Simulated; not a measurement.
Theory: DFT PBE, scalar-relativistic, plane waves, PAW. Cutoff 420 eV, Γ-centred meshes of about 0.25 Å⁻¹ or finer for metals and 0.3 Å⁻¹ for insulators (2π included), Gaussian smearing. No spin polarisation.

Temperature and zero-point effects are left out.

Two relaxed structures of Si2Bi2Se:

A.

```yaml
crystal:
  lattice:
    - [6.07419, -3.66742, 0.00000]
    - [6.07419, 3.66742, 0.00000]
    - [0.00000, 0.00000, 7.00914]
  atoms:
    - { symbol: Si, position: [0.69352, 0.99273, 0.71778] }
    - { symbol: Si, position: [0.00727, 0.30648, 0.71778] }
    - { symbol: Si, position: [0.30648, 0.00727, 0.21777] }
    - { symbol: Si, position: [0.99273, 0.69352, 0.21777] }
    - { symbol: Bi, position: [0.06205, 0.64774, 0.82986] }
    - { symbol: Bi, position: [0.35226, 0.93795, 0.82986] }
    - { symbol: Bi, position: [0.93795, 0.35226, 0.32986] }
    - { symbol: Bi, position: [0.64774, 0.06205, 0.32986] }
    - { symbol: Se, position: [0.70417, 0.29583, 0.84233] }
    - { symbol: Se, position: [0.29583, 0.70417, 0.34234] }
```

B.

```yaml
crystal:
  lattice:
    - [-2.11719, 6.06302, 3.07124]
    - [2.11719, -6.06302, 3.07124]
    - [2.11719, 6.06302, -3.07124]
  atoms:
    - { symbol: Si, position: [0.67700, 0.01937, 0.65763] }
    - { symbol: Si, position: [0.36174, 0.01937, 0.34237] }
    - { symbol: Bi, position: [0.09095, 0.23596, 0.85499] }
    - { symbol: Bi, position: [0.38096, 0.23596, 0.14501] }
    - { symbol: Se, position: [0.73935, 0.23935, 0.50000] }
```

Question: Which form is favoured at zero pressure, and by what margin per atom?

Answer: A is lower, by 6 meV/atom. A has space group Cmc2_1 (No. 36), 31.2 Å³/atom and a gap of 0.08 eV on its mesh; B has space group Imm2 (No. 44), 31.5 Å³/atom and a gap of 0.24 eV. Even the lower one lies +0.10 eV/atom against the reference forms of the elements (uncorrected), so neither is stable at this level. In A, around Si lie 1 Se at 2.35 Å and 3 Bi at 2.74–2.76 Å; Bi has 3 Si at 2.74–2.76 Å; Se has 2 Si at 2.35 Å. In B, Si is surrounded by 1 Se at 2.34 Å and 3 Bi at 2.74–2.75 Å; Bi is surrounded by 3 Si at 2.74–2.75 Å; Se is surrounded by 2 Si at 2.34 Å. Both come from trial cells of a structure search.

Spin–orbit coupling, which can matter for Bi, is left out. Kohn–Sham gaps at this level usually fall short of measured ones. The missing spin–orbit coupling can work the other way here. Small gaps are read on the mesh alone, and bands can cross between its points. With atoms moved at random, A came back. B had no clear such test and can be a saddle point.

Wall time of the runs, where recorded: PBE cell relaxation (2 runs, 5 to 10 atoms), 3.5 to 4.2 min each on one thread; PBE phonon run, 15 min on 3 threads. They ran on AMD EPYC 9R45 (Zen 5). Launch command of the longest: `dft run input.yaml --threads 3 --pin off --max-ram 7680MiB --backend cpu --events-out ev --progress --plain --runs-dir out`. Each time covers all that its run computed. The hosts were shared, so the times are rough. The program was a development build.
